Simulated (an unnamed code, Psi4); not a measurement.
# A small benchmark: atomisation enthalpy at 298 K

7 molecules with nitrogen; the atomisation enthalpy at 298 K in kJ/mol, computed less measured. Shapes, held fixed at every level: PBE0-D4/def2-TZVP. Flexible molecules stand in one conformer, not always the lowest. Thermal terms are harmonic and unscaled (PBE0-D4/def2-TZVP); the spin-orbit lowering of the free atoms is taken from their spectra. Programs: unnamed code, Psi4 1.11. Measured values: Active Thermochemical Tables, CRC Handbook of Chemistry and Physics.

Levels: A = HF/STO-3G; B = B3LYP/6-31G* (Cartesian functions); C = CCSD/def2-TZVPP; D = CCSD(T)/CBS estimate.

| molecule | from tabulated heats | A | B | C | D |
| --- | --- | --- | --- | --- | --- |
| N2H (dinitrogen monohydride) | 913 | -725 | +5 | -88 | -7 |
| HOCN (cyanic acid) | 1671 | -880 | -39 | -121 | -8 |
| NH3 (SMILES N) | 1172 | -368 | -33 | -53 | +3 |
| N2H3 (hydrazinyl radical) | 1374 | -653 | -6 | -94 | -1 |
| C2H3N (SMILES [C-]#[N+]C) | 2397 | -610 | -28 | -136 | -23 |
| CH3NO (formamide) | 2286 | -903 | -29 | -134 | -10 |
| CH4N2O (urea) | 3029 | -1294 | -57 | -190 | -17 |

Question: Which level does best on this set, which worst, and which err to one side?

Answer: 
```csv
level,kind,mean error,mean absolute error,worst case
HF/STO-3G,Hartree–Fock,-776.1,776.1,CH4N2O
B3LYP/6-31G* (Cartesian functions),global hybrid,-26.7,28.1,CH4N2O
CCSD/def2-TZVPP,coupled cluster or CI,-116.6,116.6,CH4N2O
CCSD(T)/CBS estimate,coupled cluster or CI,-9.0,9.9,C2H3N
```

On this set CCSD(T)/CBS estimate has the smallest mean absolute error and HF/STO-3G the largest. HF/STO-3G is too low in 7 of 7; B3LYP/6-31G* (Cartesian functions) is too low in 6 of 7; CCSD/def2-TZVPP is too low in 7 of 7; CCSD(T)/CBS estimate is too low in 6 of 7. Heats of the atoms come from ATcT where it has them. The levels differ in basis as well as in method. The tabulated values of C2H3N, CH4N2O are in doubt (older tables, estimates, or at odds with other calculations) and kept here. Over the 5 molecules whose values aren't doubted the mean absolute errors are A 705.8; B 22.4; C 98.0; D 5.8. For CCSD/def2-TZVPP and CCSD(T)/CBS estimate the error tends to grow with the atomisation enthalpy. Hartree–Fock lacks correlation and underbinds. Correlated wave functions converge slowly with the basis. CCSD also lacks the triples, which bind further. T1 is large for N2H (0.040), so single-reference values are less sure there. Spin contamination: N2H (⟨S²⟩ up to 0.92). Open shells run unrestricted. The CBS estimate extrapolates MP2 from def2-TZVPP and def2-QZVPP and adds CCSD(T) − MP2 in the triple-zeta set, cores frozen. The set is small.

Wall times, where recorded: CCSD(T)/def2-TZVPP single point in the unnamed code (7 runs, 3 to 8 atoms), 1.6 to 29 s each on 2 to 4 threads; PBE0-D4/def2-TZVP vibrational analysis in the unnamed code (7 runs, 3 to 8 atoms), 7 to 42 s each on 2 to 4 threads. They ran on various AMD EPYC, Arm Neoverse and Intel Xeon processors. The hosts were shared with other jobs. The unnamed code was a development build.
